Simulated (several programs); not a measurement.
## Many methods on one cell: InAs (honeycomb monolayer)

A free-standing honeycomb monolayer of InAs, relaxed with r2SCAN in the unnamed code, was computed with several methods. In-plane lattice: a = 4.316 Å, b = 4.316 Å, γ = 120.0°; thickness between the outer nuclei 0.60 Å. In is surrounded by 3 As at 2.56 Å; As is surrounded by 3 In at 2.56 Å. Values at 0 K without nuclear motion; spin polarisation is off, and the phase may be a hypothetical one.

```xyz
2
Lattice="4.3156 0.0000 0.0000 -2.1578 3.7374 0.0000 0.0000 0.0000 24.6000" Properties=species:S:1:pos:R:3 pbc="T T F"
In    0.0000    2.4916    7.8977
As    2.1578    1.2458    8.5023
```
The sheet repeats along a and b alone.

Gaps and times are for a single point on this cell. Times are rough, from shared hosts (AMD EPYC 7R13 Processor; Arm Neoverse V1; NVIDIA H100 80GB HBM3), and each method has its own mesh and cell size. PM6 (MOPAC), PM7 (MOPAC), GFN2-xTB (tblite) treat a cluster of cells at its zone centre, which samples few k points: where these miss a band edge, the gap comes out too large for that reason alone. Gaps from k meshes are read at a limited set of points (mesh, symmetry points, PBE's band edges), so each method's own least gap may be somewhat smaller. xTB and the PM methods were fitted mostly to molecules, and can miss a solid's gap by electronvolts. Minimal bases can be far off for gaps. Times of the plane-wave ladder aren't listed, since it ran on unlike processors and cards. GLLB-SC's gap includes the derivative discontinuity. d marks a direct gap, i an indirect one (no mark: not told apart), a dash a value that wasn't computed or didn't pass its checks.

```json
{"method": "PM6 (MOPAC)", "kind": "semi-empirical", "gap (eV)": "6.59", "atoms computed": "cluster", "processor time": "–"}
{"method": "PM7 (MOPAC)", "kind": "semi-empirical", "gap (eV)": "6.39", "atoms computed": "cluster", "processor time": "–"}
{"method": "GFN2-xTB (tblite)", "kind": "tight binding", "gap (eV)": "0.75", "atoms computed": "cluster", "processor time": "–"}
{"method": "light PBE (260 eV and a coarse mesh)", "kind": "light plane-wave", "gap (eV)": "0.79 i", "atoms computed": "2", "processor time": "4 s"}
{"method": "PBE/single zeta (GPAW)", "kind": "small basis", "gap (eV)": "0.61 i", "atoms computed": "2", "processor time": "–"}
{"method": "LDA", "kind": "semilocal", "gap (eV)": "0.63 i", "atoms computed": "2", "processor time": "–"}
{"method": "PBE+SOC", "kind": "semilocal", "gap (eV)": "0.73 d", "atoms computed": "2", "processor time": "–"}
{"method": "PBE", "kind": "semilocal", "gap (eV)": "0.81 i", "atoms computed": "2", "processor time": "–"}
{"method": "r2SCAN0", "kind": "hybrid", "gap (eV)": "2.39 i", "atoms computed": "2", "processor time": "–"}
{"method": "GLLB-SC (GPAW)", "kind": "model potential", "gap (eV)": "1.59", "atoms computed": "2", "processor time": "–"}
{"method": "HSE06+SOC", "kind": "hybrid", "gap (eV)": "1.44 d", "atoms computed": "2", "processor time": "–"}
{"method": "HSE06", "kind": "hybrid", "gap (eV)": "1.52 i", "atoms computed": "2", "processor time": "–"}
{"method": "r2SCAN", "kind": "semilocal", "gap (eV)": "1.21 i", "atoms computed": "2", "processor time": "–"}
{"method": "PBE0", "kind": "hybrid", "gap (eV)": "2.15 i", "atoms computed": "2", "processor time": "–"}
{"method": "r2SCANh", "kind": "hybrid", "gap (eV)": "1.67 i", "atoms computed": "2", "processor time": "–"}
```

Against HSE06 (1.52 eV) and with closed or daggered gaps left aside, the nearest gap at the points sampled is that of GLLB-SC (GPAW) (+0.07 eV) and the farthest that of PM6 (MOPAC) (+5.07 eV). HSE06 is only a yardstick of convenience, and nearness to it can be luck.

Runs without a result: GFN1-xTB (tblite) (single point).

Only the rows marked +SOC include spin-orbit coupling.
